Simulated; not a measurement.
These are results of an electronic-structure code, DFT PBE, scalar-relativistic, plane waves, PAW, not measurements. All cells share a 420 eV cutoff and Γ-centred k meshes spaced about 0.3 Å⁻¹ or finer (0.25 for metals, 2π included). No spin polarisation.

Relaxed structures of ScBSb3, with energies over the first row. Coordination counts Sb atoms around B and Sc (those within 1.25 times the shortest such distance or 1.15 times the sum of covalent radii, 1.27 where that leaves under three).

```
#  form                       sites  V (Å³/atom)  coordination  ΔE (meV/atom)
1  R-3c         Sc 6b; B 6a; Sb 18e         22.3    Sc 12, B 3              0
2  P3m1  Sc 1a; B 1b; Sb 1b, 1a, 1c         23.7     Sc 6, B 4             97
```

A further structure, relaxed alike:

Space group R-3:H (No. 148). a = 7.603 Å, b = 7.603 Å, c = 13.349 Å, α = 90.00°, β = 90.00°, γ = 120.00°
| atom | site | symmetry | x | y | z |
| --- | --- | --- | --- | --- | --- |
| Sc | 6c | 3. | 0.3333 | 0.6667 | 0.9107 |
| B | 6c | 3. | 0.3333 | 0.6667 | 0.6049 |
| Sb | 18f | 1 | 0.6529 | 0.7299 | 0.0852 |

Problem. Place it among the others.

Solution. It is the lowest, 52 meV/atom below row 1, with space group R-3 (No. 148) and 22.3 Å³/atom. The shortest distance is 1.65 Å (B–B) in this cell and 2.26 Å (B–Sb) in row 1. This cell holds B–B pairs (shortest 1.65 Å); row 1 holds Sb–Sb chains (shortest 3.04 Å). Sc has 1 B at 2.43 Å and 9 Sb at 3.07–3.22 Å; B is surrounded by 1 B at 1.65 Å, 3 Sb at 2.42 Å and 1 Sc at 2.43 Å; Sb is surrounded by 1 B at 2.42 Å, 3 Sc at 3.07–3.22 Å, 1 B at 3.10 Å and 2 Sb at 3.11 Å.

No dispersion correction is applied, so the spacing and binding between layers, chains or molecules are poorly described (P3m1), and this can change margins and order among such cells. Spin–orbit coupling, which can matter for Sb, is left out. Trial moments fell under 0.15 μB along the way in R-3, R-3c and P3m1; another start might hold them. Cells relaxed within their symmetry can be saddle points. Some types were kept out of the candidates beforehand, so the set may lack a known form.

Wall time of the runs, where recorded: PBE single point (3 runs, 5 to 10 atoms), 26 to 35 s each on one thread; PBE cell relaxation (3 runs, 5 to 10 atoms), 4.2 to 5.4 min each on one thread; PBE phonon run, 14 min on 3 threads. They ran on Arm Neoverse V2. Launch command of the longest: `dft run input.yaml --threads 3 --pin off --max-ram 7680MiB --backend cpu --events-out ev --progress --plain --runs-dir out`. Each time covers all that its run computed. The hosts were shared with other jobs. The program was a development build.
